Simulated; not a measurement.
**Charge transition levels of Na started on an In site in bixbyite In2O3 (first site at 0.534, 0.500, 0.250 in fractions of the cell)**

Supercell of 80 atoms (a = 10.161 Å, b = 10.161 Å, c = 10.161 Å, α = 90.00°, β = 90.00°, γ = 90.00°), the single k point (¼, ¼, ¼) without its symmetry partners, the program with PAW and plane waves, without spin–orbit coupling. Each charge state was relaxed with PBEsol; other functionals are single points on PBEsol atoms; where several starts ran, each row takes the lowest. The valence top and gap of the host come from its small cell on a dense mesh, with the band extrema sought between the mesh points, lined up by the mean potential. Energies hold the monopole and alignment terms (assumed dielectric constant 9) and put the Fermi level at the host's valence top.

PBEsol (host gap 1.04 eV):

```csv
charge,energy less that of q = +1 (eV),moment (μB),nearest atoms to the placed atom or the middle of the vacant sites (Å)
+1*,0.000,3.0,"O 2.24, O 2.24, O 2.34, O 2.34, O 2.38, O 2.39"
0*,-0.135,2.0,"O 2.24, O 2.24, O 2.34, O 2.34, O 2.38, O 2.40"
−1*,0.117,1.0,"O 2.23, O 2.24, O 2.34, O 2.34, O 2.40, O 2.40"
−2,0.785,0 (no spin),"O 2.24, O 2.24, O 2.36, O 2.36, O 2.39, O 2.39"
```

(1) Where do the PBEsol transition levels lie? A level (q/q′) is [E(q′) − E(q)]/(q − q′).

r²SCAN (host gap 1.65 eV):

| charge | energy less that of q = 0 (eV) | moment (μB) | nearest atoms to the placed atom or the middle of the vacant sites (Å) |
| --- | --- | --- | --- |
| 0 | 0.000 | 2.0 | O 2.24, O 2.24, O 2.34, O 2.34, O 2.38, O 2.40 |
| −1* | 0.315 | 1.0 | O 2.23, O 2.24, O 2.34, O 2.34, O 2.40, O 2.40 |
| −2 | 1.032 | 0 (no spin) | O 2.24, O 2.24, O 2.36, O 2.36, O 2.39, O 2.39 |

(2) Where do the r²SCAN transition levels lie? A level (q/q′) is [E(q′) − E(q)]/(q − q′).

* the charge sits partly or wholly in a band of the host, so this cell can't place a level with this state, and a match or miss with it says little.

A level within a few tenths of an eV of an edge may be shallow, or near the edge only because that functional's gap is too small. A cell of this size at one k point can't place a shallow carrier.

Semilocal functionals tend to spread a hole or an electron that a hybrid traps.

By PBEsol the host's top filled band at this k point lies 0.03 eV below the valence top and its lowest empty band 1.07 eV above the conduction edge. By r²SCAN the host's top filled band at this k point lies 0.03 eV below the valence top and its lowest empty band 1.01 eV above the conduction edge. A charge in those bands shifts the levels by as much, and the point-charge term doesn't apply to it.

A level outside the gap means that one of its two charge states isn't stable for a Fermi level in the gap, in this cell.

Results:

(1) Among the charges computed, from the valence top: (+1/0) at -0.13 eV (with a starred state), below the gap; (0/−1) at 0.25 eV (with a starred state); (−1/−2) at 0.67 eV (with a starred state).

(2) Among the charges computed, from the valence top: (0/−1) at 0.32 eV (with a starred state); (−1/−2) at 0.72 eV (with a starred state).

Na on an In site should act as a double acceptor, since Na⁺ supplies two electrons fewer than In³⁺. The missing electrons leave holes in O 2p states, because the Na 3s level is already empty in Na⁺ and the filled Na 2p shell lies far too deep to hold them. The r²SCAN moment of 2.0 μB for the neutral cell fits two parallel hole spins.

The separate one-electron levels remain unsettled, but r²SCAN's neutral and −2 states give a sounder bound. Their direct crossing falls midway between the two listed levels, in the lower part of the gap. Above it the doubly negative state lies below the neutral one, so the acceptor would compensate donors in n-type material.

The Na–O distances hardly change between these two charges, so the neutral geometry shows no clear polaronic distortion around Na. As r²SCAN inherits these atoms from PBEsol, relaxation around a trapped hole could be missing; it would lower the neutral state and push the crossing deeper. Without formation energies, it remains open whether Na prefers this site to an interstitial one, where it would be a donor.

Wall time of the runs, where recorded: PBEsol single point (5 runs), 0.2 to 18 s each on 7 to 8 threads, plus one NVIDIA GB300 GPU for 3 of the runs; r2SCAN single point (8 runs), 0.5 to 32 s each on 7 to 8 threads, plus one NVIDIA GB200 or GB300 GPU for 6 of the runs; PBEsol relaxation (4 runs, 80 atoms), 4.8 to 8.3 s each on one NVIDIA GB200 GPU, with 8 threads. They ran on 7 to 8 threads of Arm Neoverse V2 (where recorded), plus one NVIDIA GB200 or GB300 GPU for 13 of the runs. The times give a sense of scale, and aren't a controlled comparison. Some machines were shared, so the times are rough. The program was a development build.
